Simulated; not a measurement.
# Si₂GeO₆ (C2) at 2 levels of theory

One geometry, relaxed with PBE; plane waves with PAW potentials, scalar-relativistic. No spin polarisation. Gaps are the least over mesh and band path; pressure is positive in compression.

```cif
data_structure
_symmetry_space_group_name_H-M 'P 1'
_symmetry_Int_Tables_number 1
_cell_length_a 5.0624
_cell_length_b 5.0624
_cell_length_c 5.5724
_cell_angle_alpha 90.569
_cell_angle_beta 90.569
_cell_angle_gamma 59.168
_cell_volume 122.62
loop_
_atom_site_label
_atom_site_type_symbol
_atom_site_fract_x
_atom_site_fract_y
_atom_site_fract_z
_atom_site_occupancy
Si1 Si 0.99836 0.46655 0.16298 1
Si2 Si 0.53345 0.00164 0.83702 1
Ge1 Ge 0.47035 0.52965 0.50000 1
O1 O 0.27747 0.14874 0.05002 1
O2 O 0.60503 0.25884 0.73267 1
O3 O 0.11874 0.59581 0.38276 1
O4 O 0.40419 0.88126 0.61724 1
O5 O 0.85126 0.72253 0.94998 1
O6 O 0.74116 0.39497 0.26733 1
```

```tsv
level	cutoff (eV)	k mesh	gap (eV)	pressure (GPa)
PBE	420	6×6×4	4.56	0.0
```

Task: What comes out on the same cell with r2SCAN?

Result:
```json
{"level": "r2SCAN", "cutoff (eV)": "500", "k mesh": "6×6×4", "gap (eV)": "5.23", "pressure (GPa)": "-5.7"}
```

The structure comes from a generated guess; another structure or a mixture of phases may lie lower.

Wall-clock times with 9 atoms in the input, where recorded: PBE cell relaxation, 2 min; PBE single point, 3.1 min; r2SCAN single point, 3.2 min. They ran on one thread of Intel Xeon 6975P-C (Granite Rapids). This isn't a like-for-like benchmark. The hosts were shared, and the program was a development build.
